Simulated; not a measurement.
The elements of this relaxed trial crystal are hidden behind letters.

```
lattice vectors (Å)
   3.4707    0.0000    0.0000
   0.0000    3.4707    0.0000
   0.0000    0.0000    9.9047
fractional positions
X 0.0000 0.0000 0.0000
X 0.5000 0.5000 0.2635
X 0.5000 0.5000 0.7365
Z 0.0000 0.0000 0.5000
Q 0.5000 0.0000 0.1318
Q 0.0000 0.5000 0.3960
Q 0.5000 0.0000 0.6040
Q 0.0000 0.5000 0.8682
```

Level of theory: DFT PBE, scalar-relativistic, plane waves, PAW. Settings of the last relaxation (8-atom cell): 420 eV, 12×12×4 k points, Gaussian smearing of 0.10 eV, no spin polarisation.

* Space group: P-4m2 (No. 115)
* Conventional cell: a = 3.471 Å, c = 9.905 Å
* Volume per atom: 14.91 Å³
* Density: 6.54 g/cm³
* Energy over the elements: +0.02 eV/atom
* Gap on the 12×12×4 mesh of the 8-atom cell: 0 eV (the bands meet within 0.015 eV)

Energies are uncorrected and count from the elements' standard states at the same level.

Question: X is a p-block element of period 5, Z is a p-block element of period 4 and Q is a p-block element of period 2. Which elements are they?

Answer: X = In, Z = Ga, Q = N, so the formula is In3GaN4. Density times volume gives a mean mass of 6.54 × 14.91/1.6605 = 58.7 u per atom, and this set has 58.8 u. In on a site of symmetry -4m2 is surrounded by 4 N at 2.17 Å; Ga is surrounded by 4 N at 2.02 Å; N on its first site has 4 In at 2.17 Å; 2 more sites not described. Other sets within the hints have nearly the same mass, so mass alone doesn't settle it; this one was computed.

The zero gap may come from the functional, which often closes small gaps. A structure relaxed within its symmetry needn't be a true minimum.

Wall times with 8 atoms in the input, where recorded: PBE single point (3 runs), 5.1 to 20 s each; PBE cell relaxation (2 runs), 29 to 83 s each. They ran on one thread of Intel Xeon 6975P-C (Granite Rapids). Launch command: `dft run input.yaml --threads 1 --pin off --max-ram 2560MiB --backend cpu --events-out ev --progress --plain --runs-dir out`. Each time covers all that its run computed. The hosts were shared, and the program was a development build.
